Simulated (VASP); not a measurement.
# SiC, Born charge from the Berry-phase polarisation: which settings are enough?

SiC, F-43m (no. 216), 2 atoms in the cell. PBE, Born charge from Berry-phase polarisation; PAW potentials Si, C (PBE set). VASP 6.6.1.

Wanted: Born charge by displacement within 0.02 e.

Geometry: relaxed with this functional; Atom moved (from 0): 1.

The series start from k mesh: 8x8x8; Displacement (Å): 0.02; Plane-wave cutoff (eV): 520; SCF threshold (eV): 1e-7; Precision mode: Accurate. Each series keeps the choices made before it, and each single choice may use up half of a tolerance. Times cover all steps of a run.

## k mesh

| k mesh | Born charge by displacement (e) | Time (s) |
|---|---|---|
| 4x4x4 | -2.701 | 70 |
| 6x6x6 | -2.696 | 75 |
| 8x8x8 | -2.692 | 82 |
| 10x10x10 | -2.689 | 94 |
| 12x12x12 | -2.688 | 112 |
| 16x16x16 (reference) | -2.687 | 170 |

## Displacement (Å)

| Displacement (Å) | Born charge by displacement (e) | Time (s) |
|---|---|---|
| 0.02 | -2.696 | 75 |
| 0.005 | -2.695 | 76 |
| 0.05 | -2.699 | 77 |

## Plane-wave cutoff (eV)

| Plane-wave cutoff (eV) | Born charge by displacement (e) | Time (s) |
|---|---|---|
| 320 | -2.690 | 66 |
| 400 | -2.696 | 71 |
| 460 | -2.696 | 72 |
| 520 | -2.696 | 75 |
| 640 (reference) | -2.696 | 162 |

## SCF threshold (eV)

| SCF threshold (eV) | Born charge by displacement (e) | Time (s) |
|---|---|---|
| 0.001 | -2.688 | 61 |
| 0.0001 | -2.690 | 61 |
| 1e-5 | -2.690 | 61 |
| 1e-7 (reference) | -2.690 | 66 |

## Precision mode

| Precision mode | Born charge by displacement (e) | Time (s) |
|---|---|---|
| Accurate | -2.688 | 61 |
| Normal | -2.688 | 58 |
| Single | -2.688 | 60 |

## Question

The rows run from the loosest to the tightest (no order: displacement, precision mode). For each series: choose the loosest value from which every tighter one stays within half of the tolerance; where there is no order, keep the first row unless others stay within half of the tolerance and take at least 30 % less time, and then take the fastest.

## Answer

- k mesh: 6x6x6
- Displacement (Å): 0.02
- Plane-wave cutoff (eV): 320
- SCF threshold (eV): 0.001
- Precision mode: Accurate

## All choices together

| Input | Born charge by displacement (e) | Time (s) |
|---|---|---|
| program defaults, k mesh 6x6x6 (naive) | no result | 68 |
| chosen settings | -2.688 | 61 |
| reference settings throughout | -2.687 | 356 |

The tolerance is met.

## The input

INCAR.step1:
```
SYSTEM = SiC
PREC = Accurate
ENCUT = 320
EDIFF = 1E-8
ISMEAR = 0
SIGMA = 0.02
LREAL = .FALSE.
LASPH = .TRUE.
ALGO = Normal
NELM = 120
LWAVE = .FALSE.
LCHARG = .FALSE.
GGA = PE
LEPSILON = .TRUE.
KPAR = 2
```

INCAR.step2, as INCAR.step1 but for:
```
- EDIFF = 1E-8
- LEPSILON = .TRUE.
- KPAR = 2
+ EDIFF = 0.001
+ LCALCPOL = .TRUE.
+ DIPOL = 0.127 0.213 0.319
+ KPAR = 1
```

KPOINTS.step1:
```
k-points
0
Gamma
  14 14 14
```

KPOINTS.step2:
```
Automatic mesh
0
Gamma
  6 6 6
  0 0 0
```

POSCAR.step1:
```
SiC
1.0
    0.0000000000      2.1890702618      2.1890702618
    2.1890702618      0.0000000000      2.1890702618
    2.1890702618      2.1890702618      0.0000000000
Si C
1 1
Direct
    0.0000000000      0.0000000000      0.0000000000
    0.7500000000      0.7500000000      0.7500000000
```

POSCAR.step2:
```
CSi
 1.0000000000000000
     0.0000000000000000    2.1890702617872422    2.1890702617872422
     2.1890702617872422    0.0000000000000000    2.1890702617872422
     2.1890702617872422    2.1890702617872422    0.0000000000000000
 Si  C
   1   1
Direct
  0.0000000000000000  0.0000000000000000 -0.0000000000000000
  0.7454318506013436  0.7454318506013436  0.7545681493986565
```

POSCAR.step3:
```
CSi
 1.0000000000000000
     0.0000000000000000    2.1890702617872422    2.1890702617872422
     2.1890702617872422    0.0000000000000000    2.1890702617872422
     2.1890702617872422    2.1890702617872422    0.0000000000000000
 Si  C
   1   1
Direct
  0.0000000000000000  0.0000000000000000 -0.0000000000000000
  0.7545681493986565  0.7545681493986565  0.7454318506013436
```

Commands (each step's output is kept before the next begins):
```
cat potpaw_PBE.64/Si/POTCAR potpaw_PBE.64/C/POTCAR > POTCAR
cp INCAR.step1 INCAR
cp KPOINTS.step1 KPOINTS
cp POSCAR.step1 POSCAR
mpirun -np 2 vasp_std > vasp.out
rm WAVECAR CHG
cp INCAR.step2 INCAR
cp KPOINTS.step2 KPOINTS
cp POSCAR.step2 POSCAR
mpirun -np 2 vasp_std > vasp.out
rm WAVECAR CHG
cp POSCAR.step3 POSCAR
mpirun -np 2 vasp_std > vasp.out
```

Limits: the times include a perturbation run on a fixed dense mesh, made for comparison, which the Berry-phase charge doesn't need; differences of forces, stresses or dipoles magnify SCF noise, so a threshold of 1e-7 eV is safer than a looser one that happens to pass; the cell was relaxed beforehand at a higher cutoff and on a dense mesh; whether these settings would do for relaxing it wasn't tried.

The chosen input took VASP 6.6.1 61 s on 2 cores (Intel Xeon Platinum 8488C (Sapphire Rapids)), a shared host.

## An input that fails: wide smearing, so the filled bands are not separate

VASP's message: The calculation of the macroscopic polarization by means of the Berry-phase expressions (LCALCPOL=.TRUE.) requires your system to be insulating. This does not seem to be the case. VASP will skip this part of your ….

Changes against the starting input:
```
(steps 2 and 3)
- ISMEAR = 0
- SIGMA = 0.02
+ ISMEAR = -1
+ SIGMA = 1.0
```
